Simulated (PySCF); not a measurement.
Substituent chemical shifts

Parent skeleton `[CH4:1]`; one hydrogen on atom 1 is replaced by X. Hydrogens on one atom are averaged.

[PySCF 2.14.0 with density-fitted response routines: GFN2-xTB structure; NMR shieldings at PBE0/pcSseg-1/GIAO; single conformer; in vacuum; one averaged value for each set of equivalent atoms; non-relativistic]

Scale: TMS for ¹³C, ¹H (reference shieldings calculated alike).

Parent (X = H): C1 -5.5, H(C1) 0.24 ppm. Effects are Δδ = δ(X) − δ(H), positive for deshielding.

Problem. Order these by the shift of C1, most shielded first.
A. X = F
B. X = C2H5
C. X = iPr
D. X = CHCl2
E. X = CH3
F. X = SCH3

Solution. E (+15.0 ppm), B (+24.3 ppm), F (+28.6 ppm), C (+32.1 ppm), D (+40.0 ppm), A (+78.5 ppm).

Problem. Order these by the shift of H(C1), most shielded first.
A. X = CH2F
B. X = OCHF2
C. X = CH3
D. X = F
E. X = SCH3

Solution. C (+0.74 ppm), A (+1.12 ppm), E (+1.75 ppm), B (+3.51 ppm), D (+4.37 ppm).

Timing: 10 timed runs behind this (PBE0/pcSseg-1 NMR shielding; inputs of 5 to 14 atoms) took 1 to 7.2 s of wall time each (median 4.7 s), on one thread of Arm Neoverse V1 or Intel Xeon Platinum 8259CL (where recorded). Some hosts were shared, so the times are rough.
